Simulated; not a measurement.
## N started in the widest void in wurtzite AlN, 97 atoms, charge 0

All numbers come from an electronic-structure code (PAW, plane waves, no spin–orbit coupling) at the single k point (¼, ¼, ¼) without its symmetry partners. The atoms were relaxed with PBEsol in a fixed cell; other functionals are single points on those atoms unless said otherwise. The valence top and gap of the host come from its small cell on a dense mesh, with the band extrema sought between the mesh points, lined up by the mean potential, PBEsol gap 4.09 eV, HSE06 gap 5.54 eV.

Relaxed structure:

```
Al N
1.0
     9.34145    0.00000    0.00000
     0.00000   10.78657    0.00000
     0.00000    0.00000    9.96706
Al N
48 49
Direct
  0.16574 0.08323 0.25003
  0.16604 0.08254 0.75125
  0.99606 0.33331 0.24969
  0.00063 0.32890 0.75379
  0.49811 0.08184 0.25022
  0.49685 0.08169 0.75140
  0.33093 0.33272 0.25136
  0.33084 0.33269 0.75030
  0.16498 0.58350 0.24786
  0.16635 0.58173 0.74953
  0.00071 0.83252 0.24825
  0.99980 0.83542 0.74973
  0.83172 0.08161 0.25100
  0.83171 0.08215 0.75057
  0.66494 0.33140 0.24858
  0.66044 0.32838 0.75486
  0.49953 0.58267 0.24795
  0.49428 0.58090 0.75438
  0.33232 0.83242 0.25000
  0.33222 0.83183 0.75029
  0.83629 0.58439 0.22066
  0.83132 0.58139 0.73002
  0.66626 0.82999 0.24963
  0.66410 0.83588 0.75352
  0.99908 0.16416 0.50007
  0.99870 0.16502 0.00196
  0.33236 0.16716 0.50082
  0.33172 0.16603 0.00082
  0.16307 0.41602 0.49985
  0.16518 0.41571 0.00106
  0.01706 0.67756 0.50196
  0.00068 0.66709 0.98959
  0.66221 0.16091 0.50060
  0.66458 0.16415 0.00159
  0.49825 0.41551 0.49970
  0.49693 0.41485 0.00242
  0.33259 0.66575 0.49950
  0.33135 0.66563 0.00093
  0.16959 0.92051 0.50057
  0.16618 0.91610 0.00008
  0.82411 0.39453 0.51386
  0.83124 0.41476 0.99225
  0.64688 0.66955 0.51387
  0.66502 0.66580 0.99173
  0.49844 0.91557 0.50040
  0.49826 0.91554 0.00181
  0.83308 0.91503 0.50010
  0.83264 0.91614 0.00110
  0.99808 0.16563 0.19269
  0.99925 0.16379 0.69098
  0.33226 0.16642 0.19145
  0.33183 0.16637 0.69168
  0.16412 0.41596 0.19220
  0.16365 0.41521 0.69059
  0.00553 0.66960 0.17795
  0.00417 0.66972 0.69100
  0.66513 0.16419 0.19167
  0.66344 0.16328 0.69159
  0.49774 0.41530 0.19272
  0.49806 0.41549 0.69107
  0.33259 0.66612 0.19098
  0.33163 0.66551 0.69008
  0.16701 0.91710 0.19061
  0.16744 0.91718 0.69093
  0.83040 0.41416 0.18508
  0.83018 0.40466 0.70255
  0.66396 0.66575 0.18394
  0.65556 0.67003 0.70219
  0.49945 0.91511 0.19241
  0.49764 0.91632 0.69101
  0.83254 0.91502 0.19219
  0.83151 0.91567 0.69069
  0.16690 0.08525 0.44062
  0.16550 0.08268 0.94185
  0.99495 0.33209 0.44182
  0.00053 0.33066 0.94296
  0.49632 0.08053 0.44093
  0.49758 0.08177 0.94209
  0.33046 0.33303 0.44191
  0.33115 0.33221 0.94136
  0.16997 0.58212 0.43972
  0.16745 0.58105 0.93865
  0.00445 0.84059 0.44018
  0.99924 0.83545 0.93879
  0.83108 0.08161 0.44193
  0.83192 0.08267 0.94165
  0.66021 0.32553 0.43959
  0.66166 0.33030 0.94367
  0.49589 0.58209 0.43897
  0.49624 0.58059 0.94309
  0.33261 0.83236 0.44121
  0.33235 0.83192 0.94110
  0.87385 0.60925 0.39973
  0.83282 0.58231 0.93399
  0.66560 0.82984 0.44219
  0.66544 0.83494 0.94261
  0.80425 0.56399 0.51094
```

Chemical potentials μ are those of reference phases of the elements at zero temperature by the same functional (the usual solids, diamond for C, grey Sn, and the molecules H2, N2, O2, F2, Cl2, Br2 and S8).

| functional | E(defect) − E(host) − Σ nμ + q·E_VBM (eV) | monopole (eV) | alignment (eV) | formation energy at E_F = VBM (eV) | moment (μB) | wall time, shared host |
| --- | --- | --- | --- | --- | --- | --- |
| PBEsol | 4.56 | 0.00 | 0.00 | 4.56 | 1.0 | 49 s on NVIDIA GB300 (relaxation) |

Problem. Estimate the formation energy and moment that HSE06 gives on these atoms.

Solution. 4.87 eV at E_F = VBM, moment 1.0 μB.

HSE06 one-electron levels near the gap (the ten most localised at most), from the host's valence top:

| level (eV) | spin | filling | atoms sharing it | element of the atom with most weight |
| --- | --- | --- | --- | --- |
| -0.20 | up | 1.00 | 55.5 | spread |
| -0.19 | down | 1.00 | 53.9 | spread |
| 0.64 | up | 1.00 | 4.9 | N |
| 1.04 | up | 1.00 | 4.5 | N |
| 1.25 | down | 1.00 | 4.5 | N |
| 3.54 | down | 0.00 | 3.4 | N |

All elements are taken at their own reference at once; growth conditions shift these energies, within the limits that competing phases set.

One k point and a cell of this size can leave errors of several tenths of an eV in such numbers.
